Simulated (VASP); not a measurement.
# LaCoO3 (Pm-3m) in VASP: single point with PBE+U

Aim: the single point of LaCoO3 with PBE+U.

All numbers are computed with VASP 6.6.1; they aren't measurements. Logs are shortened: lines on timing, memory, paths and dates and some standing lists are left out, and cuts for length are marked.

**1. Starting point**

Symmetry: Pm-3m, No. 221, cubic system. Conventional cell: a = 3.820 Å, b = 3.820 Å, c = 3.820 Å, α = 90.00°, β = 90.00°, γ = 90.00°. La (site symmetry m-3m) has 12 O at 2.70 Å as nearest neighbours. Co (site symmetry m-3m) has 6 O at 1.91 Å as nearest neighbours. O (site symmetry 4/mmm) has 2 Co at 1.91 Å as nearest neighbours.

Measurements of this composition are mostly on another form, of space group No. 167.

**2. Single point, PBE+U, collinear spin, typed start**

Input file INCAR:

```
PREC = Accurate ; ENCUT = 520
EDIFF = 1E-6 ; ISMEAR = 0
SIGMA = 0.05 ; LREAL = False
LASPH = True ; NELM = 150
ALGO = Normal ; ISIF = 2
LWAVE = False ; LCHARG = True
ISPIN = 2 ; MAGMOM = 0 4 0 0 0
LORBIT = 11 ; LMAXMIX = 6
LDAU = True ; LDAUTYPE = 1
LDAUL = -1 2 -1 ; LDAUU = 0 6 0
LDAUJ = 0 0.9 0 ; LDAUPRINT = 1
GGA = PE ; LELF = True
LVHAR = True ; NBANDS = 31
```

Input file KPOINTS:

```
regular mesh
0
Gamma
  5 5 5
```

Input file POSCAR:

```
LaCoO3
1.0
    3.8200007300      0.0000000000      0.0000000000
    0.0000000000      3.8200007300      0.0000000000
    0.0000000000      0.0000000000      3.8200007300
La Co O
1 1 3
Direct
    0.0000000000      0.0000000000      0.0000000000
    0.5000000000      0.5000000000      0.5000000000
    0.0000000000      0.5000000000      0.5000000000
    0.5000000000      0.5000000000      0.0000000000
    0.5000000000      0.0000000000      0.5000000000
```

Potentials or basis: VASP PAW PBE potentials, release 64 (La, Co, O).

On the command line:

```
$ cat potpaw_PBE.64/La/POTCAR potpaw_PBE.64/Co/POTCAR potpaw_PBE.64/O/POTCAR > POTCAR
$ mpirun -np 1 vasp_std > vasp.out
```

OUTCAR:

```text
PREC = Accurate
   ENCUT = 520
   EDIFF = 1E-6
   ISMEAR = 0
   LREAL = False
   LASPH = True
   NELM = 150
   ISIF = 2
   ISPIN = 2
   LORBIT = 11
   GGA = PE

 ion  position               nearest neighbor table
   1  0.000  0.000  0.000-   3 2.70   4 2.70   5 2.70   3 2.70   5 2.70   3 2.70   4 2.70   3 2.70
                             4 2.70   5 2.70   5 2.70   4 2.70   2 3.31   2 3.31   2 3.31   2 3.31
   2  0.500  0.500  0.500-   3 1.91   4 1.91   5 1.91   4 1.91   5 1.91   3 1.91   1 3.31   1 3.31
                             1 3.31   1 3.31   1 3.31   1 3.31   1 3.31   1 3.31
   3  0.000  0.500  0.500-   2 1.91   2 1.91   1 2.70   1 2.70   1 2.70   1 2.70
   4  0.500  0.500  0.000-   2 1.91   2 1.91   1 2.70   1 2.70   1 2.70   1 2.70
   5  0.500  0.000  0.500-   2 1.91   2 1.91   1 2.70   1 2.70   1 2.70   1 2.70

  LATTYP: Found a simple cubic cell.
 ALAT       =     3.8200007300

  Lattice vectors:

 A1 = (   3.8200007300,   0.0000000000,   0.0000000000)
 A2 = (   0.0000000000,   3.8200007300,   0.0000000000)
 A3 = (   0.0000000000,   0.0000000000,   3.8200007300)

Analysis of symmetry for initial positions (statically):
=====================================================================
 Subroutine PRICEL returns:
 Original cell was already a primitive cell.

 Routine SETGRP: Setting up the symmetry group for a
 simple cubic supercell.

 Subroutine GETGRP returns: Found 48 space group operations
 (whereof 48 operations were pure point group operations)
 out of a pool of 48 trial point group operations.

The static configuration has the point symmetry O_h .

Analysis of symmetry for dynamics (positions and initial velocities):
=====================================================================
 Subroutine PRICEL returns:
 Original cell was already a primitive cell.

 Routine SETGRP: Setting up the symmetry group for a
 simple cubic supercell.

 Subroutine GETGRP returns: Found 48 space group operations
 (whereof 48 operations were pure point group operations)
 out of a pool of 48 trial point group operations.

The dynamic configuration has the point symmetry O_h .

Analysis of structural, dynamic, and magnetic symmetry:
=====================================================================
 Subroutine PRICEL returns:
 Original cell was already a primitive cell.

 Routine SETGRP: Setting up the symmetry group for a
 simple cubic supercell.

 Subroutine GETGRP returns: Found 48 space group operations
 (whereof 48 operations were pure point group operations)
 out of a pool of 48 trial point group operations.

The overall configuration has the point symmetry O_h .

 Subroutine INISYM returns: Found 48 space group operations
 (whereof 48 operations are pure point group operations),
 and found     1 'primitive' translations

----------------------------------------------------------------------------------------

                                     Primitive cell

  volume of cell :      55.7430

  direct lattice vectors                    reciprocal lattice vectors
     3.820000730  0.000000000  0.000000000     0.261780055  0.000000000  0.000000000
     0.000000000  3.820000730  0.000000000     0.000000000  0.261780055  0.000000000
     0.000000000  0.000000000  3.820000730     0.000000000  0.000000000  0.261780055

  length of vectors
     3.820000730  3.820000730  3.820000730     0.261780055  0.261780055  0.261780055

  position of ions in fractional coordinates (direct lattice)
     0.000000000  0.000000000  0.000000000
     0.500000000  0.500000000  0.500000000
     0.000000000  0.500000000  0.500000000
     0.500000000  0.500000000  0.000000000
     0.500000000  0.000000000  0.500000000

  ion indices of the primitive-cell ions
   primitive index   ion index
[... 85 lines left out ...]
  Thomas-Fermi vector in A             =   2.559510
   LORBIT       =     11    0 simple, 1 ext, 2 COOP (PROOUT), +10 PAW based schemes
 LDA+U is selected, type is set to LDAUTYPE =  1
   angular momentum for each species LDAUL =    -1    2   -1
   U (eV)           for each species LDAUU =   0.0  6.0  0.0
   J (eV)           for each species LDAUJ =   0.0  0.9  0.0
   GGA     = PE    functional components
   LHFCALC =     F    Hartree Fock is set to
   AEXX    =    0.0000 exact exchange contribution
   IVDW    =     0    specifies the selected vdW correction
   LEPSILON=     F    determine dielectric tensor
   LRPA    =     F    only Hartree local field effects (RPA)
 spin polarized calculation
 Gauss-broadening in eV      SIGMA  =   0.05
  energy-cutoff  :      520.00
  volume of cell :       55.74
 maximum number of plane-waves:      1516
   NGX = 15   NGY = 15   NGZ = 15

atom =   2  type =  2  l = 2

 onsite density matrix

spin component  1

  0.9886 -0.0000  0.0000  0.0000  0.0000
 -0.0000  0.9886  0.0000  0.0000 -0.0000
  0.0000  0.0000  1.0090 -0.0000  0.0000
  0.0000  0.0000 -0.0000  0.9886  0.0000
  0.0000 -0.0000  0.0000  0.0000  1.0090

spin component  2

  0.5770  0.0000  0.0000 -0.0000 -0.0000
  0.0000  0.5770 -0.0000 -0.0000  0.0000
  0.0000 -0.0000  0.2579  0.0000 -0.0000
 -0.0000 -0.0000  0.0000  0.5770 -0.0000
 -0.0000  0.0000 -0.0000 -0.0000  0.2579

 occupancies and eigenvectors

  o =  0.2579  v =  0.0000  0.0000  0.0000  0.0000  0.0000  0.0000  0.0000  1.0000  0.0000  0.0096      0.0000  0.0000  0.0000  0.0000  0.0000  0.0000  0.0000  0.0000  0.0000  0.0000
  o =  0.2579  v =  0.0000  0.0000  0.0000  0.0000  0.0000  0.0000 -0.0000 -0.0096  0.0000  1.0000      0.0000  0.0000  0.0000  0.0000  0.0000  0.0000  0.0000  0.0000  0.0000  0.0000
  o =  0.5770  v =  0.0000  0.0000  0.0000  0.0000  0.0000  0.0000 -1.0000  0.0000  0.0062 -0.0000      0.0000  0.0000  0.0000  0.0000  0.0000  0.0000  0.0000  0.0000  0.0000  0.0000
  o =  0.5770  v =  0.0000  0.0000  0.0000  0.0000  0.0000  1.0000  0.0000  0.0000  0.0000  0.0000      0.0000  0.0000  0.0000  0.0000  0.0000  0.0000  0.0000  0.0000  0.0000  0.0000
  o =  0.5770  v =  0.0000  0.0000  0.0000  0.0000  0.0000  0.0000  0.0062 -0.0000  1.0000 -0.0000      0.0000  0.0000  0.0000  0.0000  0.0000  0.0000  0.0000  0.0000  0.0000  0.0000
  o =  0.9886  v =  0.0000 -0.1211 -0.0000 -0.9926  0.0000  0.0000  0.0000  0.0000  0.0000  0.0000      0.0000  0.0000  0.0000  0.0000  0.0000  0.0000  0.0000  0.0000  0.0000  0.0000
  o =  0.9886  v =  0.0000  0.9926 -0.0000 -0.1211  0.0000  0.0000  0.0000  0.0000  0.0000  0.0000      0.0000  0.0000  0.0000  0.0000  0.0000  0.0000  0.0000  0.0000  0.0000  0.0000
  o =  0.9886  v =  1.0000  0.0000  0.0000  0.0000  0.0000  0.0000  0.0000  0.0000  0.0000  0.0000      0.0000  0.0000  0.0000  0.0000  0.0000  0.0000  0.0000  0.0000  0.0000  0.0000
  o =  1.0090  v =  0.0000 -0.0000 -0.5216  0.0000  0.8532  0.0000  0.0000  0.0000  0.0000  0.0000      0.0000  0.0000  0.0000  0.0000  0.0000  0.0000  0.0000  0.0000  0.0000  0.0000
  o =  1.0090  v =  0.0000  0.0000 -0.8532  0.0000 -0.5216  0.0000  0.0000  0.0000  0.0000  0.0000      0.0000  0.0000  0.0000  0.0000  0.0000  0.0000  0.0000  0.0000  0.0000  0.0000

 number of electron      37.9999990 magnetization       3.1681914

 Free energy of the ion-electron system (eV)
  ---------------------------------------------------
  ext. energy  EPLUGINS =         0.00000000
  ---------------------------------------------------
  free energy    TOTEN  =       -34.20491413 eV

  energy without entropy =      -34.19500332  energy(sigma->0) =      -34.19995872

 E-fermi :   8.8397     XC(G=0): -12.0183

 val. band max:        8.8366737760   @ k =   0.4000   0.4000   0.0000
 cond. band min:       8.8424776233   @ k =   0.4000   0.2000   0.2000
 fundamental gap:      0.0058038473
 Fermi energy:         8.8396790242

 spin component 1

 k-point     1 :       0.0000    0.0000    0.0000
  band No.  band energies     occupation
      1     -22.8799      1.00000
      2     -10.2297      1.00000
      3      -9.0043      1.00000
      4      -9.0043      1.00000
      5      -6.4055      1.00000
      6      -6.4055      1.00000
[... 329 lines left out ...]
     30      13.9148      0.00000
     31      13.9148      0.00000
 Fermi energy:         8.8396790242

 spin component 2

 k-point     1 :       0.0000    0.0000    0.0000
  band No.  band energies     occupation
      1     -22.8738      1.00000
      2     -10.0076      1.00000
      3      -8.3865      1.00000
      4      -8.3865      1.00000
      5      -6.3974      1.00000
      6      -6.3974      1.00000
[... 329 lines left out ...]
     30      14.1765      0.00000
     31      14.1765      0.00000

------------------------ aborting loop because EDIFF is reached ----------------------------------------

  FORCE on cell =-STRESS in cart. coord.  units (eV):
  Direction    XX          YY          ZZ          XY          YZ          ZX
  --------------------------------------------------------------------------------------
  -------------------------------------------------------------------------------------
  Total        2.6751135      2.6751135      2.6751135      0.0000000      0.0000000     -0.0000000
  in kB       76.8886890     76.8886890     76.8886890      0.0000000      0.0000000     -0.0000000
  external PRESSURE =      76.8886890 kB  Pullay stress =       0.0000000 kB

 VOLUME and BASIS-vectors are now :
 -----------------------------------------------------------------------------
  energy-cutoff  :      520.00
  volume of cell :       55.74
      direct lattice vectors                 reciprocal lattice vectors
     3.820000730  0.000000000  0.000000000     0.261780055  0.000000000  0.000000000
     0.000000000  3.820000730  0.000000000     0.000000000  0.261780055  0.000000000
     0.000000000  0.000000000  3.820000730     0.000000000  0.000000000  0.261780055

 POSITION                                       TOTAL-FORCE (eV/Angst)
 -----------------------------------------------------------------------------------
      0.00000      0.00000      0.00000         0.000000      0.000000      0.000000
      1.91000      1.91000      1.91000         0.000000      0.000000      0.000000
      0.00000      1.91000      1.91000         0.000000      0.000000      0.000000
      1.91000      1.91000      0.00000         0.000000      0.000000      0.000000
      1.91000      0.00000      1.91000         0.000000      0.000000      0.000000
 -----------------------------------------------------------------------------------
    total drift:                                0.000000      0.000000      0.000000

  FREE ENERGIE OF THE ION-ELECTRON SYSTEM (eV)
  ---------------------------------------------------
  free  energy   TOTEN  =       -34.2049141255 eV

  energy  without entropy=      -34.1950033198  energy(sigma->0) =      -34.19995872

 total charge

# of ion       s       p       d       f       tot
--------------------------------------------------
    1        2.003   5.700   0.516   0.207   8.428
    2        0.432   0.690   7.192   0.000   8.314
    3        1.565   3.466   0.000   0.000   5.031
    4        1.565   3.466   0.000   0.000   5.031
    5        1.565   3.466   0.000   0.000   5.031
--------------------------------------------------
tot          7.130  16.787   7.709   0.207  31.834

 magnetization (x)

# of ion       s       p       d       f       tot
--------------------------------------------------
    1        0.001   0.006   0.000  -0.002   0.005
    2        0.022   0.028   2.733   0.000   2.784
    3        0.011   0.107   0.000   0.000   0.118
    4        0.011   0.107   0.000   0.000   0.118
    5        0.011   0.107   0.000   0.000   0.118
--------------------------------------------------
tot          0.055   0.355   2.733  -0.002   3.142
```

It took 79 s on 1 thread of Intel Xeon Platinum 8259CL at 2.50GHz (Skylake/Cascade Lake), shared host; peak memory 0.2 GiB.

What came out:

```
Free energy                                           : -34.2049 eV
Pressure                                              : 7.7 GPa
Band gap on the k mesh                                : none (metal or under the smearing width)
Net moment                                            : 3.17 μB per cell
Site moments                                          : La +0.01; Co +2.78; O +0.12 μB
Valence electrons inside the program's atomic spheres : La 8.43; Co 8.31; O 5.03
```

Levels at points of the mesh, in eV from the Fermi level:
Spin up:
```tsv
k point	band 18	band 19	band 20	band 21	band 22	band 23	band 24	band 25
(0.00, 0.00, 0.00)	-2.75	-1.41	-1.41	-1.41	2.31	2.31	3.32	3.53
```
Spin down:
```tsv
k point	band 15	band 16	band 17	band 18	band 19	band 20
(0.00, 0.00, 0.00)	-1.46	-1.46	-1.19	-1.19	-1.19	2.08
```

Eigenvalues of the final occupation matrices:
| site | spin | trace | eigenvalues |
| --- | --- | --- | --- |
| site 2 d | 1 | 4.98 | 0.99 0.99 0.99 1.01 1.01 |
| site 2 d | 2 | 2.25 | 0.26 0.26 0.58 0.58 0.58 |

Caveat: a cell with one magnetic atom can't hold antiferromagnetic order, which such compounds often take. The state reached can hang on the start; a lower one may exist.
